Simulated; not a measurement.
Computed with an electronic-structure code, DFT PBE, scalar-relativistic, plane waves, PAW, and for the lanthanide a 4f-in-core norm-conserving potential. The screen uses 690 eV, coarse Γ-centred meshes (up to 0.6 Å⁻¹ on the start cell), Gaussian smearing of 0.2 eV, tolerances of 0.08 eV/Å and 0.8 GPa and 16 steps at most, with the symmetry of each start kept. No spin polarisation. Energies are free energies per atom, good to about 0.1 eV/atom between metallic cells, end volumes are rough, and groups of ends are read at 0.1 Å.

Two unrelaxed guesses for Tb₅O:

A.

```cif
data_structure
_symmetry_space_group_name_H-M 'P4/mmm'
_symmetry_Int_Tables_number 123
_cell_length_a 4.9726
_cell_length_b 4.9726
_cell_length_c 6.5758
_cell_angle_alpha 90.000
_cell_angle_beta 90.000
_cell_angle_gamma 90.000
_cell_volume 162.60
loop_
_atom_site_label
_atom_site_type_symbol
_atom_site_symmetry_multiplicity
_atom_site_Wyckoff_symbol
_atom_site_fract_x
_atom_site_fract_y
_atom_site_fract_z
_atom_site_occupancy
Tb1 Tb 4 i 0.00000 0.50000 0.29564 1
Tb2 Tb 1 c 0.50000 0.50000 0.00000 1
O1 O 1 d 0.50000 0.50000 0.50000 1
```

B.

```cif
data_structure
_symmetry_space_group_name_H-M 'Cmmm'
_symmetry_Int_Tables_number 65
_cell_length_a 4.5597
_cell_length_b 13.3840
_cell_length_c 4.5532
_cell_angle_alpha 90.000
_cell_angle_beta 90.000
_cell_angle_gamma 90.000
_cell_volume 277.87
loop_
_atom_site_label
_atom_site_type_symbol
_atom_site_symmetry_multiplicity
_atom_site_Wyckoff_symbol
_atom_site_fract_x
_atom_site_fract_y
_atom_site_fract_z
_atom_site_occupancy
Tb1 Tb 4 i 0.50000 0.16342 0.00000 1
Tb2 Tb 2 c 0.50000 0.00000 0.50000 1
Tb3 Tb 4 j 0.00000 0.16583 0.50000 1
O1 O 2 a 0.00000 0.00000 0.00000 1
```

Question: Does the order of the two change on relaxation?

Answer: As given, B is lower by 0.17 eV/atom. Relaxed, B is lower by 0.32 eV/atom, so the order holds. A goes from P4/mmm at 27.1 Å³/atom to P4/mmm at 28.7 Å³/atom and gains 0.40 eV/atom. B goes from Cmmm at 23.2 Å³/atom to Cmmm at 30.3 Å³/atom and gains 0.55 eV/atom. The closest pair in A goes from Tb–Tb at 2.69 Å to Tb–O at 2.70 Å. The closest pair in B goes from Tb–Tb at 3.16 Å to Tb–O at 2.33 Å. At the end: counting Tb atoms around O (those within 1.25 times the shortest such distance or 1.15 times the sum of covalent radii), A has O 8 and B has O 4. The lowest end among all the guesses of this search lies 0.23 eV/atom under the better of the two.

The lanthanide is trivalent by construction, without f bands, f moments or other valences.

Timing: of two of the runs behind this (PBE cell relaxation; inputs of 6 atoms), the shorter took 59 s of wall time and the longer 3.3 min, on one thread of Intel Xeon Platinum 8375C (Ice Lake). Launch command: `dft run input.yaml --threads 1 --pin off --max-ram 2816MiB --backend cpu --events-out ev --progress --plain --runs-dir out`. The hosts were shared, so the times are rough. The program was a development build.
